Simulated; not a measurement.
**All-electron DFT: Lu**

This is Lu placed on the sites of the bcc lattice (two-atom cell) (one element), then sheared and rattled, one atom being moved towards a neighbour.

PBE on all-electron LAPW: scalar-relativistic, cores by Dirac's equation, point nuclei. k-points 2×2×2 (shift 0.5, 0.5, 0.5 mesh steps), Fermi–Dirac smearing of 0.15 eV. The mesh is coarse, so the numbers hold for this sampling and aren't converged over the zone. In metals such a mesh can move stress, forces and moments by their own size. Spin-restricted.

```xyz
2
Lattice="4.0860 -0.0587 0.0287 -0.0587 3.8784 0.0906 0.0287 0.0906 4.0635" Properties=species:S:1:pos:R:3 pbc="T T T"
Lu    2.4299    2.2831    1.9361
Lu    4.8108    4.4695    3.7167
```

```json
{"atom": "Lu1", "Fx (eV/Å)": "1.398", "Fy (eV/Å)": "1.253", "Fz (eV/Å)": "-1.356"}
{"atom": "Lu2", "Fx (eV/Å)": "-1.398", "Fy (eV/Å)": "-1.253", "Fz (eV/Å)": "1.356"}
```

Stress xx yy zz yz xz xy in GPa, positive in compression: 2.22 1.27 2.01 -2.55 -2.91 2.58.

| Item | Value |
| --- | --- |
| Pressure | 1.83 GPa |
| Largest force | 2.316 eV/Å |

## Single point on Lu

System: elemental Lu in the bcc lattice (two-atom cell), strained and with atoms displaced.

All-electron LAPW; functional PBE; scalar-relativistic, point nucleus. 2×2×2 (half-step shift) k-points (coarse, not zone-converged), Fermi–Dirac occupations at kT = 0.15 eV. For a metal, stress, forces and moments on so few k-points can be far from the converged ones. No spin polarisation. Atoms are numbered as listed.

Extended XYZ with forces in eV/Å (energy in eV, pressure in GPa):

```xyz
2
Lattice="3.9778 -0.0100 0.0818 -0.0100 3.9537 -0.1126 0.0818 -0.1126 4.0965" Properties=species:S:1:pos:R:3:forces:R:3 pbc="T T T" free_energy=-792581.9788 pressure=0.88
Lu    1.4872    1.3336    0.2934    1.0381    0.3059   -1.0209
Lu    3.7671    3.3848    2.0075   -1.0381   -0.3059    1.0209
```

Stress tensor (GPa, compression positive):
```
 0.71  0.86 -2.05
 0.86  0.88 -0.33
-2.05 -0.33  1.07
```
